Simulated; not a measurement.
The calculation used an electronic-structure code, DFT PBE, scalar-relativistic, plane waves, PAW. Settings: cutoff 420 eV, Γ-centred meshes spaced at most about 0.3 Å⁻¹, and about 0.25 Å⁻¹ or finer for metals (2π included), Gaussian smearing. No spin polarisation.

Temperature and zero-point effects are left out.

Two relaxed structures of Al4Te:

A.

Space group I4/mmm (No. 139). a = 3.862 Å, b = 3.862 Å, c = 13.932 Å, α = 90.00°, β = 90.00°, γ = 90.00°
```tsv
atom	site	symmetry	x	y	z
Al	4d	-4m2	0.5000	0.0000	0.2500
Al	4e	4mm	0.0000	0.0000	0.3960
Te	2a	4/mmm	0.0000	0.0000	0.0000
```

B.

Space group Pm-3m (No. 221). a = 5.025 Å, b = 5.025 Å, c = 5.025 Å, α = 90.00°, β = 90.00°, γ = 90.00°
```json
{"atom": "Al", "site": "1b", "symmetry": "m-3m", "x": "0.5000", "y": "0.5000", "z": "0.5000"}
{"atom": "Al", "site": "3c", "symmetry": "4/mm.m", "x": "0.0000", "y": "0.5000", "z": "0.5000"}
{"atom": "Te", "site": "1a", "symmetry": "m-3m", "x": "0.0000", "y": "0.0000", "z": "0.0000"}
```

Task: Which form is favoured at zero pressure, and by what margin per atom?

Result: A is lower, by 249 meV/atom. A has space group I4/mmm (No. 139), 20.8 Å³/atom and no gap on its mesh; B has space group Pm-3m (No. 221), 25.4 Å³/atom and no gap. Counting Al atoms around Te (those within 1.25 times the shortest such distance or 1.15 times the sum of covalent radii; a plus sign parts nearer from farther groups; the shortest distance is added where it is long for a bond), A has Te 8 from 3.1 Å and B has Te 12+8 from 3.6 Å. The denser one is the lower, and pressure would at first widen the difference. Even the lower one lies +0.16 eV/atom against the reference forms of the elements (uncorrected), so neither is stable at this level. In A, around Al on a site of symmetry -4m2 lie 8 Al at 2.73–2.80 Å; Al on a site of symmetry 4mm has 5 Al at 2.80–2.90 Å and 4 Te at 3.09 Å; Te has 8 Al at 3.09 Å. In B, Al on a site of symmetry m-3m is surrounded by 6 Al at 2.51 Å; around Al on a site of symmetry 4/mmm lie 2 Al at 2.51 Å, 4 Te at 3.55 Å and 8 Al at 3.55 Å; around Te lie 12 Al at 3.55 Å and 8 Al at 4.35 Å. Both come from invented guesses.

These runs have no spin–orbit coupling, which can matter for Te. Cells relaxed within their symmetry can be saddle points.
